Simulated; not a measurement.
# PbSe (Fm-3m): calculation of the dielectric tensor and Born charges from a Python script

How polarisable is PbSe (Fm-3m), and how large are its Born charges? Wanted for PbSe (Fm-3m): a calculation of the dielectric tensor and Born charges.

Computed with the Python package of the program. Level of theory: DFT PBEsol, plane waves, PAW.

### Step 1. Starting point

Symmetry: Fm-3m, No. 225, cubic system. Conventional cell: a = 6.121 Å, b = 6.121 Å, c = 6.121 Å, α = 90.00°, β = 90.00°, γ = 90.00°. Pb (site symmetry m-3m) is surrounded by 6 Se at 3.06 Å. Se (site symmetry m-3m) has 6 Pb at 3.06 Å as nearest neighbours.

The script holds or builds the structure itself.

### Step 2. The script

Contents of pbse.py:

```python
# -*- coding: utf-8 -*-
'''High-frequency dielectric tensor and Born charges of PbSe.'''

import dft
from ase import Atoms
import numpy as np


def main():
    atoms = Atoms(
        ['Pb', 'Se'],
        scaled_positions=[
            (0.0, 0.0, 0.0),
            (0.5, 0.5, 0.5),
        ],
        cell=[
            (0.0, 3.06065, 3.06065),
            (3.06065, 0.0, 3.06065),
            (3.06065, 3.06065, 0.0),
        ],
        pbc=True,
    )
    crystal = dft.Crystal.from_ase(atoms)

    # an insulator: whole occupations
    job = crystal.calculation()
    job = job.kpoints(mesh=(6, 6, 6))
    job = job.pseudopotentials('paw').functional('pbesol')
    job = job.occupations('fixed')
    job = job.dielectric()
    res = job.run(threads=1)
    response = res.dielectric
    eps = np.asarray(response.eps_inf)

    print('eps_inf')
    print(np.round(eps, 3) + 0.0)
    for site, z in zip(res.lattice.sites, response.zstar_e):
        print(f'{site.symbol:2s} Z* trace/3 = {np.trace(z) / 3:+.3f} e')
    print(f'charge neutrality missed by {response.zstar_sum_residual_pre_e:.4f} e before the sum rule')


if __name__ == '__main__':
    main()
```

### Step 3. What the engine is handed

The package turns the script's settings into the engine's input:

```yaml
crystal:
  lattice:
    - [0.0, 3.06065, 3.06065]
    - [3.06065, 0.0, 3.06065]
    - [3.06065, 3.06065, 0.0]
  atoms:
    - { symbol: Pb, position: [0.0, 0.0, 0.0] }
    - { symbol: Se, position: [0.5, 0.5, 0.5] }
kpoints:
  mp_grid:
    grid: [6, 6, 6]
hamiltonian:
  xc: pbesol
  pseudopotentials:
    kind: paw
scf:
  occupations:
    method: fixed
dielectric: {}
```

### Step 4. Running it

Started as:

```console
python pbse.py
```

Without the output at hand: what should come out? Wanted: free energy; gap on the mesh; electronic dielectric constant; largest mean Born charge.

As calculated:

```
                      quantity                                value
                   free energy  -17180.2185 eV (-8590.1093 eV/atom)
               gap on the mesh                              0.20 eV
electronic dielectric constant                                24.31
      largest mean Born charge                        +4.84 e on Pb
```

In words: The mean electronic dielectric constant of 24.31 means a refractive index near 4.93 below the gap, the same along all axes. The ions' share of the static constant isn't in it. On the mesh the gap is 0.20 eV; the true edges may lie between its points. Against the measured gap of PbSe, 0.28 eV (direct; 300 K; a printed reference work, monograph), the calculated 0.20 eV is off by -28.3 %. 2 values of this kind are on record (0.15 to 0.28 eV); this one was drawn at random. Semilocal functionals underestimate gaps, which is the main cause of such a shortfall; excitons and temperature, left out, lower measured gaps and so can't explain it. With fixed filling the reported Fermi level is the top filled level among the k-points of the SCF. Pressure is positive in compression. Spin-orbit coupling, which matters for elements this heavy, is left out. This is the electronic (clamped-ion) response; a semilocal gap that is too small tends to raise it. The typed mesh is that of the SCF; the response is solved on denser meshes that the run picks.

**Sources of the measured values.**

From a printed reference work, monograph, for a bulk crystal of PbSe at 300 K: band gap 0.28 eV (direct).

Two timed runs behind this (inputs of 2 atoms) needed 61 s of wall time each, on one thread of Arm Neoverse V1. The hosts were shared, so the times are rough. The program was a development build.
